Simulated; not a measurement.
This trial cell of AlBSb₃P₂ was written down by chemical analogy (P3m1, No. 156). Its size is a guess.

```
Al B Sb P
1.0
     3.90000    0.00000    0.00000
    -1.95000    3.37750    0.00000
     0.00000    0.00000   11.10000
Al B Sb P
1 1 3 2
Direct
  0.00000 0.00000 0.00000
  0.33333 0.66667 0.26100
  0.66667 0.33333 0.55900
  0.33333 0.66667 0.85600
  0.00000 0.00000 0.71200
  0.33333 0.66667 0.44100
  0.00000 0.00000 0.20700
```

Level of theory: DFT PBE, scalar-relativistic, plane waves, PAW. Cutoff 420 eV, Gaussian smearing, Γ-centred meshes. Cell and atoms relax first on a coarse mesh, the cell is then made exact in the group found at 0.06 to 0.08 Å, and last on a converged mesh; the steps can't lower the symmetry of their start. No spin polarisation.

A guess keeps its type if space group and coordination stay and the shape of the cell changes little (axis ratios within about 15 %, angles within 6°); the volume may change.

Question: Does it keep its structure type, or change into something else?

Answer: It doesn't keep its type. The symmetry stays P3m1 (No. 156). The volume per atom grows by 1.6 %, from 20.9 to 21.2 Å³. The shortest distance goes from 2.00 Å (B–P) to 1.98 Å (B–P). The ratio c/a of the conventional cell changes by a factor of 1.59. Counting neighbours within 15 % of an atom's shortest distance, the start has Al 1, B 1, P 1/4, Sb 6 and the end Al 1, B 4, P 1/3, Sb 3/12. In detail, at the end Al has 1 P at 2.43 Å and 3 Sb at 3.01 Å; B has 4 P at 1.98–2.03 Å; Sb on its first site has 3 P at 2.56 Å, 6 Sb at 3.36 Å and 3 Sb at 3.86 Å; P on its first site is surrounded by 1 B at 1.98 Å and 3 Sb at 2.56 Å; 3 more sites not described.

```cif
data_structure
_symmetry_space_group_name_H-M 'P 1'
_symmetry_Int_Tables_number 1
_cell_length_a 3.3595
_cell_length_b 3.3595
_cell_length_c 15.2023
_cell_angle_alpha 90.000
_cell_angle_beta 90.000
_cell_angle_gamma 120.000
_cell_volume 148.59
loop_
_atom_site_label
_atom_site_type_symbol
_atom_site_fract_x
_atom_site_fract_y
_atom_site_fract_z
_atom_site_occupancy
Al1 Al 0.00000 0.00000 0.05667 1
B1 B 0.33333 0.66667 0.25681 1
Sb1 Sb 0.66667 0.33333 0.49717 1
Sb2 Sb 0.33333 0.66667 0.90506 1
Sb3 Sb 0.00000 0.00000 0.71635 1
P1 P 0.33333 0.66667 0.38722 1
P2 P 0.00000 0.00000 0.21672 1
```

The last run used a 12×12×4 mesh (in the run's order of axes) for its 7-atom cell and Gaussian smearing of 0.10 eV. No dispersion correction is applied, so the spacing and binding between layers, chains or molecules are poorly described. Spin–orbit coupling, which can matter for Sb, is left out. An odd number of electrons in the primitive cell allows no gap without spin; a larger cell or a magnetic state could open one. The cell is a metal run without spin; a magnetic state may lie lower. A structure relaxed within its symmetry needn't be a true minimum. Another cell of the same search, in Amm2, lies 146 meV/atom lower, so this cell isn't the stable form at this level.

In counts of neighbours, a slash parts the counts of unlike sites.

Run times: 3 of the runs behind this (PBE cell relaxation; inputs of 7 atoms) took 82 s to 12 min of wall time each, on 1 to 4 threads of Intel Xeon Platinum 8488C (Sapphire Rapids). Launch command of the longest: `dft run input.yaml --threads 1 --pin off --max-ram 2560MiB --backend cpu --events-out ev --progress --plain --runs-dir out`. The hosts were shared, and the program was a development build.
